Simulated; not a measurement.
# AgI

```
Ag I
1.0
     0.00000    3.07888    3.07888
     3.07888    0.00000    3.07888
     3.07888    3.07888    0.00000
Ag I
1 1
Direct
  0.00000 0.00000 0.00000
  0.50000 0.50000 0.50000
```

Atom numbers follow the list: Ag1, I2.

The conventional cell has a = 6.158 Å, b = 6.158 Å, c = 6.158 Å, α = 90.00°, β = 90.00°, γ = 90.00°. Ag (atom 1) has 6 I at 3.08 Å as nearest neighbours. Around I (atom 2) lie 6 Ag at 3.08 Å.

The cell was built from the rocksalt type and relaxed in the same program, and has space group Fm-3m; it needn't be a known or the stable phase.

Spin–orbit coupling is left out, though it moves levels of the heavy atoms by tenths of an eV or more.

All numbers are computed: DFT, PBE, all-electron LAPW, scalar-relativistic; DFT, PBE, PAW with the program's default frozen-core files, scalar-relativistic.

For LAPW: a Γ-centred 11×11×11 k mesh, Fermi–Dirac smearing of 0.08 eV, basis error target 0.25 meV/atom, no spin polarisation. PAW takes a cutoff of 420 eV at this cell. The runs share mesh, smearing and spin set-up. Values come from LAPW unless marked.

```json
{"Volume per atom": "29.19 Å³", "Pressure at this cell": "0.01 GPa"}
```

Q: Band gap: what does the calculation give?

A: 0.72 eV, indirect from L (0.5, 0.5, 0.5) to X (0.5, 0, 0.5).

Q: Bader charges (from the PAW run): what does the calculation give?

A: Ag1 +0.34, I2 -0.34 e.

Q: Predict this quantity. Smallest direct gap on the path.

A: 2.28 eV.

Q: Löwdin charges (with 0.10 e of the cell spilling out of the atomic basis, so their sizes and signs hang on that basis): what does the calculation give?

A: Ag1 0.45, I2 -0.36 e.

Cost: of two timed runs behind this (inputs of 2 atoms), the shorter took 14 s of wall time and the longer 33 s, on one thread of Arm Neoverse V2. Launch command: `dft run input.yaml --threads 1 --pin off --max-ram 2048MiB --backend cpu --events-out ev --progress --plain --runs-dir out`. The hosts were shared with other jobs. The program was a development build.
